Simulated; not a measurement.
The calculation used DFT PBE, scalar-relativistic, plane waves, PAW. All cells share a 420 eV cutoff and Γ-centred k meshes spaced at most about 0.3 Å⁻¹ (about 0.25 or finer for metals, 2π included). No spin polarisation.

These are static total energies at zero pressure.

Two forms of Y3F2 were relaxed alike.

1. Space group R-3m (No. 166), trigonal, a = 3.683 Å, c = 26.274 Å. Y on a site of symmetry -3m has 6 F at 2.71 Å; around Y on a site of symmetry 3m lie 3 F at 2.50 Å; F is surrounded by 3 Y at 2.50 Å and 3 Y at 2.71 Å.

2. Space group P6_3/mmc (No. 194), hexagonal, a = 3.875 Å, c = 17.922 Å. Around Y on a site of symmetry 3m lie 3 F at 2.27 Å; Y on a site of symmetry -6m2 is surrounded by 2 F at 2.51 Å; F is surrounded by 3 Y at 2.27 Å and 1 Y at 2.51 Å.

Question: Which form is favoured at zero pressure, and by what margin per atom?

Answer: Cell 2 is lower, by 198 meV/atom. Cell 1 has the anti-tetradymite type, space group R-3m (No. 166), 20.6 Å³/atom and no gap on its mesh; cell 2 has space group P6_3/mmc (No. 194), 23.3 Å³/atom and no gap. Counting F atoms around Y (those within 1.25 times the shortest such distance or 1.15 times the sum of covalent radii, 1.27 where that leaves under three; a slash parts the counts of unlike sites), cell 1 has Y 3/6 and cell 2 has Y 2/3. The lower one is the more open, so pressure narrows the difference. Both come from invented guesses. The lowest form computed isn't among them: it has space group I4/mmm (No. 139), 22.7 Å³/atom and lies 119 meV/atom below the best shown.

In R-3m an odd number of electrons in the primitive cell allows no gap without spin; a larger cell or a magnetic state could open one. A magnetic state wasn't ruled out in cells without spin, among them R-3m. Cells relaxed within their symmetry can be saddle points. Some types were kept out of the candidates beforehand, so the set may lack a known form.
